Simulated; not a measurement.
An input:

```yaml
crystal:
  lattice:
    - [0.0, 2.462336817, 2.462336817]
    - [2.462336817, 0.0, 2.462336817]
    - [2.462336817, 2.462336817, 0.0]
  atoms:
    - { symbol: Co, position: [0.125, 0.125, 0.125], spin: 1.79 }
    - { symbol: Co, position: [0.875, 0.875, 0.875], spin: 1.79 }
hamiltonian:
  xc: rpbe
  pseudopotentials:
    kind: paw
    paw:
      Co: "pseudopotentials/Co.paw"
basis:
  ecutwfc: 420
  fft_grid_basis: typed
kpoints:
  mp_grid: { grid: [12, 12, 12], shift: [0, 0, 0] }
magnetization:
  spin_polarized: true
scf:
  occupations: { method: fermi_dirac, width: 0.05 }
  lower_state_search: "off"
output:
  stress: true
```

and its output:

```
Engine: dft, x86_64-unknown-linux-gnu
Pseudopotentials: kind: paw
Pseudopotential: Co, paw, valence charge 17, recommended cutoff 420 eV (normal) 
Functional definition: RPBE
  parameter kappa = 0.804
  parameter beta = 0.06672455060314922
  exchange = rpbe_x(kappa = kappa, mu = beta*pi^2/3)
  correlation = pbe_c(beta = beta)
Crystal: 2 atoms, lattice volume = 29.859 Å³
Basis set: ecut = 420 eV, 561 PW (Γ)
Bands: 23, of which v1, the nominal top of the filled ones, is band 17 counted from 1 (16 counted from 0)
Symmetry: 48 space group operations
Space group: Fd-3m (ITA 227), of the structure as read, at distance tolerance 3.1e-5 Å
Magnetic group: BNS 227.128 (UNI 1630), of the structure as read, at distance tolerance 3.1e-5 Å
k-points: 72 of 1728
Non-local potential: Co, projectors of the file, l = 0: 3, l = 1: 2, l = 2: 3, l = 3: 1
PAW form: soft (Blöchl's): semilocal exchange-correlation on the pseudo side does not see the compensation charge
PAW frozen core: Co, regenerated for the run's functional, and the local potential with it (the file was generated under x = pbe(κ = 0.804, μ = 0.2195149727645171), c = pbe(β = 0.06672455060314922))
PAW one-centre angular grid: Co, 590 points (default); XC on 64 Gauss nodes
Initial density: superposition of atomic densities (chi_scale 0.1, normalization cell)
Starting moments: Σ|m| = 3.58 μB on 2 of 2 sites
Initial wavefunctions: pseudopotential atomic-orbital guess
Functional: x = rpbe, c = pbe(β = 0.06672455060314922)
SCF iter   1: F=—  HF=-10259.623333 eV  |F-HF|=—  |Δ(HF+E_count)|=         —  Δρ=5.37e-2 (↑5.37e-2 ↓3.63e-2)  dr2=1.85e0  dr2_m=1.10e-1  M=3.195 μB ∫|m|=3.207 μB  β_m=0.30  ethr=3.10e-3  ⟨swp⟩=5.6  Hψ=12915  notcnv=0
spin=Collinear: Kerker preconditioning applied to the charge; magnetization (m = ρ↑ − ρ↓) channel mixes plain (no charge-response kernel on spin).
SCF iter   2: F=—  HF=-10259.461924 eV  |F-HF|=—  |Δ(HF+E_count)|=   1.61e-1  Δρ=2.37e-2 (↑1.99e-2 ↓2.37e-2)  dr2=4.20e-1  dr2_m=5.27e-2  M=3.164 μB ∫|m|=3.203 μB  β_m=0.30  ethr=3.10e-3  ⟨swp⟩=2.9  Hψ=6443  notcnv=0  defer=66
SCF iter   3: F=—  HF=-10259.444326 eV  |F-HF|=—  |Δ(HF+E_count)|=   1.76e-2  Δρ=1.87e-2 (↑1.37e-2 ↓1.87e-2)  dr2=2.08e-1  dr2_m=3.31e-2  M=3.168 μB ∫|m|=3.231 μB  β_m=1.00  ethr=1.24e-3  ⟨swp⟩=2.0  Hψ=3779  notcnv=0  defer=66
SCF iter   4: F=—  HF=-10259.391899 eV  |F-HF|=—  |Δ(HF+E_count)|=   5.24e-2  Δρ=8.08e-3 (↑4.21e-3 ↓8.08e-3)  dr2=9.45e-3  dr2_m=7.23e-3  M=3.173 μB ∫|m|=3.314 μB  β_m=1.00  ethr=6.11e-4  ⟨swp⟩=2.7  Hψ=5654  notcnv=0  defer=71
SCF iter   5: F=—  HF=-10259.405370 eV  |F-HF|=—  |Δ(HF+E_count)|=   1.35e-2  Δρ=5.64e-3 (↑2.60e-3 ↓5.64e-3)  dr2=6.79e-3  dr2_m=2.41e-3  M=3.198 μB ∫|m|=3.363 μB  β_m=1.00  ethr=2.78e-5  ⟨swp⟩=2.2  Hψ=5830  notcnv=0  defer=71
SCF iter   6: F=—  HF=-10259.421457 eV  |F-HF|=—  |Δ(HF+E_count)|=   1.61e-2  Δρ=2.67e-3 (↑1.60e-3 ↓2.67e-3)  dr2=5.04e-4  dr2_m=1.13e-3  M=3.220 μB ∫|m|=3.395 μB  β_m=1.00  ethr=2.00e-5  ⟨swp⟩=2.0  Hψ=6484  notcnv=0  defer=71
SCF iter   7: F=—  HF=-10259.426749 eV  |F-HF|=—  |Δ(HF+E_count)|=   5.29e-3  Δρ=2.10e-3 (↑2.10e-3 ↓1.72e-3)  dr2=8.48e-5  dr2_m=9.20e-4  M=3.244 μB ∫|m|=3.423 μB  β_m=0.30  ethr=1.48e-6  ⟨swp⟩=2.1  Hψ=4931  notcnv=0  defer=71
Mixer restart at iter 7: flushing history
spin-set hold released at iteration 7 (site moments contracting): the magnetisation degrees of freedom join the quasi-Newton model from the next iteration; the mixer history was flushed
SCF iter   8: F=—  HF=-10259.432375 eV  |F-HF|=—  |Δ(HF+E_count)|=   5.63e-3  Δρ=2.93e-3 (↑2.93e-3 ↓2.36e-3)  dr2=7.11e-5  dr2_m=1.87e-3  M=3.262 μB ∫|m|=3.444 μB  β_m=0.44  ethr=2.50e-7  ⟨swp⟩=2.0  Hψ=5933  notcnv=0  defer=71
SCF iter   9: F=—  HF=-10259.439705 eV  |F-HF|=—  |Δ(HF+E_count)|=   7.33e-3  Δρ=3.18e-3 (↑3.18e-3 ↓2.58e-3)  dr2=6.74e-5  dr2_m=2.26e-3  M=3.319 μB ∫|m|=3.508 μB  β_m=0.82  ethr=2.09e-7  ⟨swp⟩=3.0  Hψ=7438  notcnv=0  defer=71
SCF iter  10: F=—  HF=-10259.440910 eV  |F-HF|=—  |Δ(HF+E_count)|=   1.20e-3  Δρ=1.30e-3 (↑1.30e-3 ↓1.20e-3)  dr2=1.05e-3  dr2_m=1.98e-6  M=3.371 μB ∫|m|=3.569 μB  β_m=0.91  ethr=1.98e-7  ⟨swp⟩=2.5  Hψ=6462  notcnv=0  defer=71
SCF iter  11: F=—  HF=-10259.440852 eV  |F-HF|=—  |Δ(HF+E_count)|=   5.77e-5  Δρ=8.98e-4 (↑8.98e-4 ↓6.28e-4)  dr2=3.01e-4  dr2_m=5.09e-6  M=3.369 μB ∫|m|=3.567 μB  β_m=0.74  ethr=1.98e-7  ⟨swp⟩=2.2  Hψ=6141  notcnv=0  defer=71
SCF iter  12: F=—  HF=-10259.440747 eV  |F-HF|=—  |Δ(HF+E_count)|=   1.05e-4  Δρ=1.79e-4 (↑1.79e-4 ↓9.11e-5)  dr2=7.37e-6  dr2_m=5.97e-7  M=3.369 μB ∫|m|=3.568 μB  β_m=0.84  ethr=1.98e-7  ⟨swp⟩=2.0  Hψ=5680  notcnv=0  defer=71
SCF iter  13: F=—  HF=-10259.440747 eV  |F-HF|=—  |Δ(HF+E_count)|=   5.34e-7  Δρ=8.85e-5 (↑8.85e-5 ↓8.16e-5)  dr2=3.56e-6  dr2_m=1.07e-8  M=3.369 μB ∫|m|=3.568 μB  β_m=0.92  ethr=2.17e-8  ⟨swp⟩=2.0  Hψ=4502  notcnv=0  defer=71
SCF iter  14: F=—  HF=-10259.440746 eV  |F-HF|=—  |Δ(HF+E_count)|=   9.02e-8  Δρ=8.68e-6 (↑8.68e-6 ↓8.45e-6)  dr2=1.09e-7  dr2_m=4.66e-9  M=3.369 μB ∫|m|=3.568 μB  β_m=0.96  ethr=1.05e-8  ⟨swp⟩=2.0  Hψ=4699  notcnv=0  defer=71
SCF iter  15: F=-10259.440747 eV  HF=-10259.440747 eV  |F-HF|=8.62e-10  |Δ(HF+E_count)|=   1.53e-8  Δρ=1.97e-6 (↑1.61e-6 ↓1.97e-6)  dr2=4.05e-9  dr2_m=1.81e-10  M=3.369 μB ∫|m|=3.568 μB  ethr=2.94e-10  ⟨swp⟩=4.0  Hψ=9692  notcnv=0
SCF 1 converged in 15 iterations: F = -10259.440747 eV  dr2 = 4.05e-9
SCF converged after 15 iterations
Magnetization: 3.3692 μB (18.6846 up, 15.3154 down)
Absolute magnetization: 3.5697 μB (∫|ρ↑−ρ↓|, with the PAW one-centre terms)
Spin contamination: 0.0598 ħ² per cell (⟨S²⟩ above its minimum at these occupations)
Per-site moments (μB) at R_I (Å): [(1.6876007287012662, 0.8796340724307322), (1.687600728701266, 0.8796340724307322)]
Free energy (F): -10259.440747 eV
Harris-Foulkes:  -10259.440747 eV  (|F-HF|=8.62e-10)
Internal energy: -10259.422238 eV  (E = F + TS)
E sigma→0 (E₀):  -10259.431492 eV
Entropy (-TS):   -0.018509 eV (-9.255 meV/atom)
Fermi energy:    12.467379 eV
--- Per-component energies (eV) ---
  E_band       = -694.506253
  E_kinetic    = 911.760567
  E_local      = -7219.119110  (includes V_loc(G=0)·N_el)
  E_nonlocal   = 917.587317
  E_hartree    = 3049.221745
  E_xc         = -316.352715
  E_vxc        = -407.324119  (∫ρ·V_xc dr)
  E_paw        = -3050.421006  (= ΣΔE_a)
  E_vpaw       = -995.858081  (= ΣTr[D̂ρ^β])
  E_aug_tail   = 0.000193  (compensation charges beyond the density's cutoff)
  E_ewald      = -4552.006588
  E_core_change = -0.092639  (= ΣΔE_core)
  E_smearing   = -0.018509  (= −TS)
  E_closure    = 0.000000  (closes the sum)
  Σ components = -10259.440747   (vs F -10259.440747, Δ=0.00e0)
--- Stress (GPa, compression-positive) ---
       15.452535       0.000000       0.000000
        0.000000      15.452535      -0.000000
       -0.000000       0.000000      15.452535
  P = ⅓ Tr σ = 15.4525 GPa (154.525 kbar)
```

The RPBE equation of state behind this (2 atoms in its input) took 2.2 s of wall time on 2 threads (processor not recorded). The program was a development build.
